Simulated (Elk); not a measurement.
A metal with nuclear charge 46.46 (Pd–Ag)

In a virtual crystal each site holds one averaged atom with a fractional nuclear charge, a model of a random alloy or of doping without local disorder.

Elk 11.2.3 (with local patches), all-electron APW+lo, PBEsol, scalar-relativistic bands, R·Kmax = 7.5, lmax = 8, energies extrapolated to zero smearing, Fermi–Dirac smearing of 0.054 eV, spheres of 2.53 bohr, meshes bcc 17×17×17, fcc 16×16×16, hcp 15×15×8; all structures at 17.33 Å³/atom, hcp at c/a = 1.62. For eight real non-magnetic metals such differences agreed with a second LAPW code within 2 meV/atom on the same meshes, but the meshes themselves leave up to 10 meV/atom. N(EF) comes from the interpolated density of states. The volume was set, not relaxed.

Problem. Which structure is lowest at this volume?

Solution. fcc, 11 meV/atom below hcp:

```
structure  E − E(bcc, no spin) (meV/atom)  N(EF), interpolated DOS (states/eV/atom)
      bcc                             0.0                                      0.57
      fcc                           -37.1                                      0.79
      hcp                           -26.0                                      0.42
```

Timing: 3 timed runs behind this took 25 to 54 s of wall time each, on one thread of Arm Neoverse N1. Launch command: `OMP_NUM_THREADS=1 elk`. The hosts were shared with other jobs.
